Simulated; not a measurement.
**CaGe₂Au₂: reading a single point**

```yaml
crystal:
  lattice:
    - [-2.31351, 6.70369, 5.10509]
    - [4.56060, -0.03889, 0.02176]
    - [2.23573, 2.23198, -5.13541]
  atoms:
    - { symbol: Ca, position: [0.99231, 0.98250, 0.99344] }
    - { symbol: Ca, position: [0.49946, 0.02261, 0.45875] }
    - { symbol: Au, position: [0.37513, 0.26102, 0.82956] }
    - { symbol: Au, position: [0.85693, 0.32238, 0.31666] }
    - { symbol: Au, position: [0.13139, 0.79882, 0.58523] }
    - { symbol: Au, position: [0.62599, 0.72925, 0.15536] }
    - { symbol: Ge, position: [0.21369, 0.37606, 0.43195] }
    - { symbol: Ge, position: [0.69163, 0.32906, 0.93775] }
    - { symbol: Ge, position: [0.28406, 0.57337, 0.04566] }
    - { symbol: Ge, position: [0.78176, 0.58766, 0.54470] }
```

The numbers come from plane-wave PAW DFT: r2SCAN, no spin polarisation, 500 eV, 3×4×4 (shifted by 0.5, 0, 0 steps) k points, fermi-dirac occupations (width 0.1 eV). Nothing was relaxed.

(1) What happens at the Fermi level?

(2) Is the cell too large or too small?

(3) Is it stable against the elements?

(4) Where is the largest force?

(5) Give the Bader charges.

(6) Describe some of the short contacts.

Origin: a known structure type with other elements, at an estimated volume, so it need not be a known compound. Caveats: the k mesh is coarse if the cell is a metal; atoms or cell far from equilibrium.

## Answers

(1) It is a metal, with about 3.1 states/eV a cell as the mean within 0.25 eV of the Fermi level, mostly Ge p (56 %) and Au d (13 %).

(2) The pressure is 3.7 GPa (compression positive), so with the atoms held at these fractions the cell would first expand; the forces are large, so a full relaxation may end otherwise. The principal stresses -0.7, 1.0, 10.8 GPa differ, so its shape would change too.

(3) -0.29 eV an atom against the elements' usual phases (free molecules for gases, crystals otherwise, with no correction for O₂ or N₂), so it is bound against them; other compounds may still compete. Relaxing would lower it.

(4) The largest is on Ge10: 3.70 eV/Å, components (1.03, 3.08, -1.78). It makes 160° with the line to a nearest neighbour, Au6 at 2.27 Å, pointing away from it.

(5) Bader charges in e: Ca +1.46, Ge -0.18 to +0.10, Au -0.74 to -0.70. In the mean Ca gives up most and Au takes most.

(6) Au–Ge at 2.27 Å: least valence density 0.70 e/Å³ and ELF 0.42 there. Ge–Ge at 2.38 Å: least valence density 0.52 e/Å³ and ELF 0.65 there. Ca–Au at 3.09 Å: least valence density 0.13 e/Å³ and ELF 0.06 there. These are pseudo-fields; inside the PAW spheres they differ from the all-electron ones.

The run behind this (10 atoms in its input) took 4 min (wall time) on one thread (processor not recorded). The program was a development build.
